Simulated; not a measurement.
## A P vacancy in zincblende BP, 63 atoms, charge +3

Level of theory: DFT, PBEsol, PAW, plane waves.

Command:

```sh
dft run in.yaml --threads 8 --pin off --max-ram 118750MiB --runs-dir r --events-out ev --progress --plain --backend cuda --devices 0, --max-vram 170GiB
```

The input less its lattice and atoms:

```yaml
crystal:
  symmetry: { detect: false }
kpoints:
  mp_grid: { grid: [1, 1, 1], shift: [0.25, 0.25, 0.25] }
hamiltonian:
  xc: pbesol
total_charge: 3
scf:
  occupations: { method: fermi_dirac, width: 0.01 }
relax:
  f_tol: 0.03
  max_steps: 80
  escape_saddle: false
  adjacent_minimum: "off"
output:
  forces: true
  eigenvalues: true
  populations: true
  charged_corrections: { epsilon: 11 }
```

Start:

```
B P
1.0
     9.04038    0.00000    0.00000
     0.00000    9.04038    0.00000
     0.00000    0.00000    9.04038
B P
32 31
Cartesian
  9.0395 9.0166 9.0363
  9.0158 0.0294 4.5039
  9.0298 4.5053 0.0111
  9.0313 4.5408 4.5022
  4.4906 0.0016 0.0143
  4.5208 9.0039 4.4852
  4.5378 4.5163 0.0304
  4.5107 4.5144 4.5274
  2.2599 2.2456 0.0270
  2.2486 2.2405 4.5079
  2.2635 6.7886 0.0361
  2.2484 6.7569 4.5288
  6.8186 2.2327 0.0344
  6.8211 2.2928 4.5330
  6.7755 6.7920 9.0072
  6.7757 6.8166 4.5338
  2.2671 9.0207 2.2467
  2.2366 0.0223 6.7401
  2.2321 4.4981 2.2389
  2.2766 4.5167 6.7882
  6.7938 0.0097 2.2610
  6.8068 9.0085 6.7632
  6.8079 4.5279 2.2807
  6.7894 4.5345 6.8269
  9.0289 2.2838 2.2640
  0.0163 2.2867 6.7902
  0.0036 6.7913 2.2589
  0.0076 6.7481 6.7959
  4.4936 2.2227 2.2834
  4.5571 2.2774 6.7714
  4.5305 6.7596 2.2778
  4.5052 6.8017 6.8030
  1.1120 1.1307 1.1090
  1.1165 1.1703 5.6504
  1.1259 5.6313 1.0977
  1.1291 5.6420 5.6590
  5.6223 1.1436 1.1504
  5.6476 1.1254 5.6148
  5.6368 5.6471 1.0827
  3.3914 3.4216 1.1468
  3.3942 3.3884 5.6773
  3.3595 7.9201 1.1494
  3.4063 7.9216 5.6339
  7.9099 3.4248 1.1045
  7.9412 3.3801 5.6386
  7.8926 7.9388 1.0830
  7.9099 7.9443 5.6527
  3.3680 1.1535 3.3951
  3.3919 1.1136 7.9181
  3.3633 5.6582 3.4299
  3.3795 5.6443 7.9021
  7.9249 1.1162 3.3706
  7.9189 1.1314 7.8873
  7.9224 5.6329 3.3870
  7.8692 5.6333 7.9274
  1.1194 3.4062 3.3710
  1.1237 3.3294 7.9099
  1.1317 7.9244 3.3921
  1.1208 7.9079 7.8877
  5.6572 3.3921 3.3935
  5.6201 3.4050 7.9339
  5.6368 7.9208 3.3977
  5.6758 7.8839 7.9490
```

Steps:

```csv
step,energy less the first (eV),largest force component (eV/Å)
start,0.000,1.572
1,-0.773,0.746
2,-1.020,0.131
3,-1.027,0.029
4,-1.027,0.029
```

A structure on the way, about -0.77 eV from the start:

```
B P
1.0
     9.04038    0.00000    0.00000
     0.00000    9.04038    0.00000
     0.00000    0.00000    9.04038
B P
32 31
Direct
  0.99986 0.99837 0.00139
  0.99808 0.00021 0.50016
  0.99778 0.50030 0.00155
  0.00019 0.49961 0.49895
  0.50031 0.99969 0.99962
  0.50019 0.99954 0.49860
  0.50165 0.49868 0.00286
  0.49628 0.49685 0.49636
  0.24855 0.24968 0.99996
  0.25145 0.24884 0.49992
  0.25167 0.74881 0.00134
  0.24918 0.74905 0.49995
  0.75113 0.25048 0.00127
  0.75242 0.24949 0.50186
  0.74986 0.75063 0.99931
  0.75115 0.75444 0.49719
  0.25100 0.99798 0.24972
  0.24969 0.00014 0.74841
  0.25037 0.49819 0.25029
  0.24949 0.49975 0.75017
  0.75027 0.00053 0.25121
  0.75315 0.99902 0.75079
  0.75263 0.49893 0.24983
  0.75384 0.49850 0.75517
  0.00150 0.24922 0.25125
  0.00102 0.25186 0.74981
  0.99877 0.74863 0.25257
  0.00271 0.74924 0.75080
  0.49986 0.24935 0.25202
  0.50034 0.24996 0.75105
  0.50029 0.75101 0.24922
  0.49588 0.75362 0.75323
  0.12504 0.12498 0.12353
  0.12512 0.12650 0.62480
  0.12451 0.62401 0.12382
  0.12412 0.62557 0.62399
  0.62348 0.12680 0.12591
  0.62343 0.12539 0.62507
  0.62249 0.62526 0.12320
  0.37371 0.37646 0.12513
  0.37595 0.37720 0.62789
  0.37225 0.87701 0.12374
  0.37652 0.87513 0.62227
  0.87604 0.37535 0.12403
  0.87481 0.37462 0.62288
  0.87359 0.87635 0.12400
  0.87242 0.87585 0.62638
  0.37418 0.12764 0.37411
  0.37409 0.12348 0.87646
  0.37470 0.62944 0.37686
  0.37548 0.62188 0.87233
  0.87583 0.12373 0.37424
  0.87512 0.12669 0.87490
  0.87303 0.62078 0.37654
  0.87228 0.62763 0.87371
  0.12519 0.37534 0.37376
  0.12197 0.37372 0.87442
  0.12368 0.87579 0.37452
  0.12419 0.87537 0.87457
  0.62740 0.37681 0.37646
  0.62107 0.37730 0.87351
  0.62163 0.87558 0.37619
  0.62762 0.87179 0.87553
```

End:

```xyz
63
Lattice="9.0404 0.0000 0.0000 0.0000 9.0404 0.0000 0.0000 0.0000 9.0404" Properties=species:S:1:pos:R:3 pbc="T T T"
B     0.0079    9.0349    0.0090
B     0.0068    9.0372    4.5294
B     0.0070    4.5150    0.0069
B     0.0044    4.5154    4.5271
B     4.5280    9.0393    0.0067
B     4.5197    0.0048    4.5211
B     4.5256    4.5149    0.0071
B     4.4506    4.4425    4.4501
B     2.2620    2.2564    0.0097
B     2.2700    2.2594    4.5230
B     2.2760    6.7770    0.0022
B     2.2541    6.7779    4.5263
B     6.7828    2.2581    0.0014
B     6.7919    2.2440    4.5263
B     6.7897    6.7738    0.0115
B     6.8332    6.8455    4.4512
B     2.2625    9.0367    2.2635
B     2.2658    9.0402    6.7864
B     2.2801    4.5099    2.2808
B     2.2563    4.5117    6.7894
B     6.7836    9.0400    2.2649
B     6.7951    9.0373    6.7940
B     6.7906    4.5120    2.2557
B     6.8381    4.4472    6.8416
B     0.0107    2.2554    2.2635
B     9.0400    2.2599    6.7848
B     9.0385    6.7774    2.2773
B     0.0137    6.7726    6.7892
B     4.5239    2.2575    2.2681
B     4.5256    2.2448    6.7926
B     4.5270    6.7792    2.2537
B     4.4467    6.8482    6.8395
P     1.1262    1.1354    1.1296
P     1.1223    1.1394    5.6485
P     1.1180    5.6561    1.1246
P     1.1222    5.6556    5.6431
P     5.6458    1.1391    1.1282
P     5.6345    1.1330    5.6408
P     5.6378    5.6551    1.1263
P     3.3811    3.3992    1.1247
P     3.3901    3.4065    5.6610
P     3.3848    7.9202    1.1239
P     3.3915    7.9051    5.6311
P     7.9051    3.3948    1.1244
P     7.8935    3.4011    5.6319
P     7.8993    7.9163    1.1277
P     7.8955    7.9066    5.6555
P     3.3804    1.1418    3.3845
P     3.3797    1.1345    7.9120
P     3.3940    5.6859    3.3978
P     3.4001    5.6299    7.8879
P     7.9062    1.1341    3.3839
P     7.9050    1.1360    7.9105
P     7.8834    5.6297    3.4049
P     7.8913    5.6727    7.8948
P     1.1182    3.4001    3.3874
P     1.1209    3.3973    7.9093
P     1.1193    7.9199    3.3892
P     1.1226    7.9165    7.9040
P     5.6550    3.4054    3.3925
P     5.6296    3.4001    7.9004
P     5.6286    7.9070    3.3955
P     5.6481    7.9078    7.9008
```

The run converged.

Time: 2.3 s of wall time on one NVIDIA GB200 with 8 processor threads, on a host shared with other runs; peak host memory 1.7 GiB.

How much energy did the relaxation gain, and which atom moved most?

1.03 eV in 4 steps, from a start with small random displacements; atom 8 (B) moved 0.12 Å, the median atom 0.03 Å (drift of the whole cell removed).
